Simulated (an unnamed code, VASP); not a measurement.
One calculation of AgBr, two programs

File INCAR:

```
SYSTEM = AgBr
PREC = Accurate
ENCUT = 520
EDIFF = 1E-8
ISMEAR = -1
SIGMA = 0.03
LREAL = .False.
LASPH = .True.
NELM = 100
ALGO = Normal
ISIF = 2
LWAVE = .False.
LCHARG = .False.
GGA = PE
LEFG = .True.
NBANDS = 16
```

File KPOINTS:

```
regular mesh
0
Gamma
  13 13 13
  0 0 0
```

File POSCAR:

```
AgBr
1.0
    0.0000000000      2.9204479467      2.9204479467
    2.9204479467      0.0000000000      2.9204479467
    2.9204479467      2.9204479467      0.0000000000
Ag Br
1 1
Direct
    0.0000000000      0.0000000000      0.0000000000
    0.5000000000      0.5000000000      0.5000000000
```

Input for the unnamed code:

```yaml
crystal:
  lattice:
    - [0.0, 2.9204479467, 2.9204479467]
    - [2.9204479467, 0.0, 2.9204479467]
    - [2.9204479467, 2.9204479467, 0.0]
  atoms:
    - { symbol: Ag, position: [0.0, 0.0, 0.0] }
    - { symbol: Br, position: [0.5, 0.5, 0.5] }
kpoints:
  mp_grid: { grid: [13, 13, 13] }
scf:
  occupations: { method: fermi_dirac, width: 0.03 }
hamiltonian:
  xc: pbe
  pseudopotentials: { kind: paw }
output:
  forces: true
  stress: true
  eigenvalues: true
  efg: { contact_densities: true }
  write_density: true
  write_potential: true
  elf: true
  volumetric_format: npy
basis:
  ecutwfc: 600
```

Alike in both runs: task electric field gradients; functional PBE; k mesh 13 × 13 × 13; occupations fermi-dirac, width 0.03 eV; no spin polarisation.

|  | VASP | unnamed code |
| --- | --- | --- |
| version | VASP 6.6.1 | unnamed code |
| potentials or method | VASP PAW PBE potentials, release 64 (Ag, Br) | PAW with the unnamed code's default frozen-core files, scalar-relativistic |
| plane-wave cutoff (eV) | 520 | 600 |
| valence electrons in the cell | 18 | 26 |

|  | VASP | unnamed code | unnamed code less VASP |
| --- | --- | --- | --- |
| pressure (GPa) | 0.0 | 0.0 | +0.05 |
| Vzz of the field gradient on the site that differs most (V/Å²) | 0.0 | 0.0 | 0.00 |

The two sets of potentials don't hold the same shells in valence. The unnamed code warned: «gradients_without_spin_orbit».

Caveats: an odd mesh through Γ misses points on the zone boundary, where band edges often lie.

Run times:

- unnamed code: 10 s of wall time on 1 thread of an Arm Neoverse V1, started by `dft run input.yaml --threads 1 --pin off --max-ram 2048MiB --backend cpu --events-out ev --progress --plain --runs-dir out`.

Each run was timed once on a host shared with other jobs, which can slow it. A time includes anything else that the run computed. The unnamed code was a development build. These times show the scale of the cost.
